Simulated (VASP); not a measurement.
# PbF2 in VASP: a series of runs, part 2 of 2

VASP 6.6.1. Earlier steps stand in the parts before.

## (4) Single point, PBE

Input file INCAR:

```
PREC = Accurate ; ENCUT = 520
EDIFF = 1E-7 ; ISMEAR = 1
SIGMA = 0.15 ; LREAL = F
LASPH = T ; NELM = 100
ALGO = Fast ; ISIF = 2
LWAVE = F ; LCHARG = F
GGA = PE ; NBANDS = 68
```

Input file KPOINTS:

```
regular mesh
0
Gamma
  2 4 1
```

Input file POSCAR:

```
PbF2
1.0
   -7.8302680000      0.0000000000      0.0000000000
    0.1054260000      4.0510550000      0.0000000000
    0.0000000000      0.0000000000    -16.7134040000
Pb F
4 8
Direct
    0.9343976340      0.8271573701      0.7358159954
    0.1086717343      0.3102157339      0.9466965557
    0.4093758658      0.2782401128      0.7381002099
    0.6004439750      0.7992453818      0.9426502824
    0.9264278043      0.7385463787      0.9559990293
    0.1373565810      0.3590180829      0.8253858998
    0.4004855847      0.2540972660      0.0067318423
    0.5583451819      0.8015329340      0.7397545706
    0.2095055275      0.7940301971      0.7161075625
    0.8982468362      0.3417796105      0.6928066838
    0.5991772882      0.2791507397      0.8830896447
    0.3541963689      0.7739598697      0.8884667061
```

Potentials or basis: VASP PAW PBE potentials, release 64 (Pb_d, F).

On the command line:

```console
cat potpaw_PBE.64/Pb_d/POTCAR potpaw_PBE.64/F/POTCAR > POTCAR
mpirun -np 1 vasp_std > vasp.out
```

OUTCAR:

```text
PREC = Accurate
   ENCUT = 520
   EDIFF = 1E-7
   ISMEAR = 1
   LREAL = F
   LASPH = T
   NELM = 100
   ISIF = 2
   GGA = PE

 ion  position               nearest neighbor table
   1  0.934  0.827  0.736-  10 2.11   9 2.19  10 2.23   6 2.92   8 2.94   3 4.10
   2  0.109  0.310  0.947-   6 2.05   5 2.28   7 2.51   5 2.69  12 2.83
   3  0.409  0.278  0.738-   8 2.28   8 2.39   9 2.50   6 2.61   9 2.67  11 2.84   1 4.10
   4  0.600  0.799  0.943-  12 2.13  11 2.18  11 2.33   5 2.58   7 2.67   7 2.88
   5  0.926  0.739  0.956-   2 2.28   4 2.58   2 2.69
   6  0.137  0.359  0.825-   2 2.05   3 2.61   1 2.92
   7  0.400  0.254  0.007-   2 2.51   4 2.67   4 2.88
   8  0.558  0.802  0.740-   3 2.28   3 2.39   1 2.94
   9  0.210  0.794  0.716-   1 2.19   3 2.50   3 2.67
  10  0.898  0.342  0.693-   1 2.11   1 2.23
  11  0.599  0.279  0.883-   4 2.18   4 2.33   3 2.84
  12  0.354  0.774  0.888-   4 2.13   2 2.83

  Warning from LATTYP: Monoclinic adjustment (A1->A3, A2->A1, A3->A2)!
  LATTYP: Found a simple monoclinic cell.
 ALAT       =     4.0524265884
 B/A-ratio  =     4.1242953167
 C/A-ratio  =     1.9322417888
 COS(beta)  =    -0.0260155237

  Lattice vectors:

 A1 = (   0.1054260000,   4.0510550000,   0.0000000000)
 A2 = (   0.0000000000,   0.0000000000, -16.7134040000)
 A3 = (  -7.8302680000,   0.0000000000,   0.0000000000)

Analysis of symmetry for initial positions (statically):
=====================================================================
 Subroutine PRICEL returns:
 Original cell was already a primitive cell.

 Routine SETGRP: Setting up the symmetry group for a
 simple monoclinic supercell.

 Subroutine GETGRP returns: Found  1 space group operations
 (whereof  1 operations were pure point group operations)
 out of a pool of  4 trial point group operations.

The static configuration has the point symmetry C_1 .

Analysis of symmetry for dynamics (positions and initial velocities):
=====================================================================
 Subroutine PRICEL returns:
 Original cell was already a primitive cell.

 Routine SETGRP: Setting up the symmetry group for a
 simple monoclinic supercell.

 Subroutine GETGRP returns: Found  1 space group operations
 (whereof  1 operations were pure point group operations)
 out of a pool of  4 trial point group operations.

The dynamic configuration has the point symmetry C_1 .

 Subroutine INISYM returns: Found  1 space group operations
 (whereof  1 operations are pure point group operations),
 and found     1 'primitive' translations

----------------------------------------------------------------------------------------

                                     Primitive cell

  volume of cell :     530.1633

  direct lattice vectors                    reciprocal lattice vectors
    -7.830268000  0.000000000  0.000000000    -0.127709550  0.003323556  0.000000000
     0.105426000  4.051055000  0.000000000     0.000000000  0.246849278  0.000000000
     0.000000000  0.000000000-16.713404000     0.000000000  0.000000000 -0.059832216

  length of vectors
     7.830268000  4.052426588 16.713404000     0.127752789  0.246849278  0.059832216

  position of ions in fractional coordinates (direct lattice)
     0.934397634  0.827157370  0.735815995
[... 64 lines left out ...]
   dimension x,y,z NGX =    60 NGY =   30 NGZ =  126
   dimension x,y,z NGXF=   120 NGYF=   60 NGZF=  252
   ions per type =               4   8
   NGX,Y,Z   is equivalent  to a cutoff of  12.74, 12.31, 12.53 a.u.
   NGXF,Y,Z  is equivalent  to a cutoff of  25.48, 24.61, 25.07 a.u.
 SYSTEM =  unknown system
   PREC   = accura    normal or accurate (medium, high low for compatibility)
   ISTART =      0    job   : 0-new  1-cont  2-samecut
   ICHARG =      2    charge: 1-file 2-atom 10-const
   ISPIN  =      1    spin polarized calculation?
   LNONCOLLINEAR =      F non collinear calculations
   LSORBIT =      F    spin-orbit coupling
   LASPH  =      T    aspherical Exc in radial PAW
   ENCUT  =  520.0 eV  38.22 Ry    6.18 a.u.  14.56  7.53 31.08*2*pi/ulx,y,z
   NELM   =    100;   NELMIN=  2; NELMDL= -5     # of ELM steps
   EDIFF  = 0.1E-06   stopping-criterion for ELM
   LREAL  =      F    real-space projection
   EDIFFG = 0.1E-05   stopping-criterion for IOM
   NSW    =      0    number of steps for IOM
   IBRION =     -1    ionic relax: 0-MD 1-quasi-New 2-CG
   NFREE  =      0    steps in history (QN), initial steepest desc. (CG)
   ISIF   =      2    stress and relaxation
   ISYM   =      2    0-nonsym 1-usesym 2-fastsym
   POTIM  = 0.5000    time-step for ionic-motion
   TEBEG  =    0.0;   TEEND  =   0.0 temperature during run
   PSTRESS=    0.0 pullay stress
   NELECT =     112.0000    total number of electrons
   NUPDOWN=      -1.0000    fix difference up-down
   EMIN   =  10.00;   EMAX   =-10.00  energy-range for DOS
   EFERMI =   0.00;   METHOD = LEGACY
   ISMEAR =     1;   SIGMA  =   0.15  broadening in eV -4-tet -1-fermi 0-gaus
   EFERMI_NEDOS =   21; number of points for ismear=-14 and -15
   IALGO  =     68    algorithm
   IMIX   =      4    mixing-type and parameters
     AMIX     =   0.40;   BMIX     =  1.00
     AMIX_MAG =   1.60;   BMIX_MAG =  1.00
  volume/ion in A,a.u.               =      44.18       298.14
  Fermi-wavevector in a.u.,A,eV,Ry     =   0.975014  1.842510 12.934415  0.950653
  Thomas-Fermi vector in A             =   2.105520
   LORBIT       =      0    0 simple, 1 ext, 2 COOP (PROOUT), +10 PAW based schemes
   GGA     = PE    functional components
   LHFCALC =     F    Hartree Fock is set to
   AEXX    =    0.0000 exact exchange contribution
   IVDW    =     0    specifies the selected vdW correction
   LEPSILON=     F    determine dielectric tensor
   LRPA    =     F    only Hartree local field effects (RPA)
 non-spin polarized calculation
 RMM-DIIS sequential band-by-band and
 Methfessel and Paxton  Order N= 1 SIGMA  =   0.15
  energy-cutoff  :      520.00
  volume of cell :      530.16
 maximum number of plane-waves:     14319
 NGX is ok and might be reduce to    60
   NGX = 29   NGY = 15   NGZ = 63

 number of electron     112.0000006 magnetization

 Free energy of the ion-electron system (eV)
  ---------------------------------------------------
  ext. energy  EPLUGINS =         0.00000000
  ---------------------------------------------------
  free energy    TOTEN  =       -53.85457560 eV

  energy without entropy =      -53.86046221  energy(sigma->0) =      -53.85653780

 E-fermi :  -2.1170     XC(G=0):  -4.3622

 val. band max:       -2.2198525241   @ k =   0.0000   0.2500   0.0000
 cond. band min:       0.1792524480   @ k =   0.0000   0.0000   0.0000
 fundamental gap:      2.3991049720
 Fermi energy:        -2.1170198530

 k-point     1 :       0.0000    0.0000    0.0000
  band No.  band energies     occupation
      1     -25.6599      2.00000
      2     -25.0386      2.00000
      3     -24.7712      2.00000
      4     -24.4675      2.00000
      5     -24.1706      2.00000
      6     -23.7145      2.00000
[... 415 lines left out ...]
     67       4.6325      0.00000
     68       5.4345      0.00000

------------------------ aborting loop because EDIFF is reached ----------------------------------------

  FORCE on cell =-STRESS in cart. coord.  units (eV):
  Direction    XX          YY          ZZ          XY          YZ          ZX
  --------------------------------------------------------------------------------------
  -------------------------------------------------------------------------------------
  Total        3.4369700     12.2069185      8.1808075     -0.4654105      0.0816021      0.4219910
  in kB       10.3866774     36.8898551     24.7227673     -1.4064913      0.2466053      1.2752759
  external PRESSURE =      23.9997666 kB  Pullay stress =       0.0000000 kB

 VOLUME and BASIS-vectors are now :
 -----------------------------------------------------------------------------
  energy-cutoff  :      520.00
  volume of cell :      530.16
      direct lattice vectors                 reciprocal lattice vectors
    -7.830268000  0.000000000  0.000000000    -0.127709550  0.003323556  0.000000000
     0.105426000  4.051055000  0.000000000     0.000000000  0.246849278  0.000000000
     0.000000000  0.000000000-16.713404000     0.000000000  0.000000000 -0.059832216

 POSITION                                       TOTAL-FORCE (eV/Angst)
 -----------------------------------------------------------------------------------
     -7.22938      3.35086    -12.29799         0.235904      0.636453     -2.162545
     -0.81822      1.25670    -15.82252        -1.239468     -0.777220     -3.058854
     -3.17619      1.12717    -12.33617         0.475322      0.276267     -1.175040
     -4.61738      3.23779    -15.75490         0.460435     -0.403201     -2.418054
     -7.17632      2.99189    -15.97800        -0.295025      0.561460      0.345522
     -1.03769      1.45440    -13.79501         0.146579     -0.341564      2.671976
     -3.10912      1.02936     -0.11251         0.258151      0.106858     -0.095643
     -4.28749      3.24705    -12.36382        -0.922079     -0.174350      0.231502
     -1.55677      3.21666    -11.96859        -0.456478      0.263613      0.904296
     -6.99748      1.38457    -11.57916         0.460671     -0.776770      1.822157
     -4.66229      1.13085    -14.75943        -0.452616      0.647217      2.179403
     -2.69186      3.13535    -14.84930         1.328602     -0.018764      0.755278
 -----------------------------------------------------------------------------------
    total drift:                                0.000244     -0.000079      0.002673

  FREE ENERGIE OF THE ION-ELECTRON SYSTEM (eV)
  ---------------------------------------------------
  free  energy   TOTEN  =       -53.8545755960 eV

  energy  without entropy=      -53.8604622107  energy(sigma->0) =      -53.85653780
```

It took 4.3 min on 1 thread of Intel Xeon Platinum 8559C (Emerald Rapids), shared host; peak memory 0.57 GiB.

What came out:

| Quantity | Value |
| --- | --- |
| Free energy | -53.8546 eV |
| Largest force | 3.391 eV/Å |
| Band gap on the k mesh | 2.40 eV, indirect (least direct gap 2.54 eV) |

Forces on the atoms (eV/Å):
```
Pb   0.236  0.636 -2.163
Pb  -1.239 -0.777 -3.059
Pb   0.475  0.276 -1.175
Pb   0.460 -0.403 -2.418
F   -0.295  0.561  0.346
F    0.147 -0.342  2.672
F    0.258  0.107 -0.096
F   -0.922 -0.174  0.232
F   -0.456  0.264  0.904
F    0.461 -0.777  1.822
F   -0.453  0.647  2.179
F    1.329 -0.019  0.755
```

Caveat: spin-orbit coupling is left out, which as a rule narrows the gap of such compounds by several tenths of an eV. PBE gaps usually lie below the measured ones, often by a third to a half.
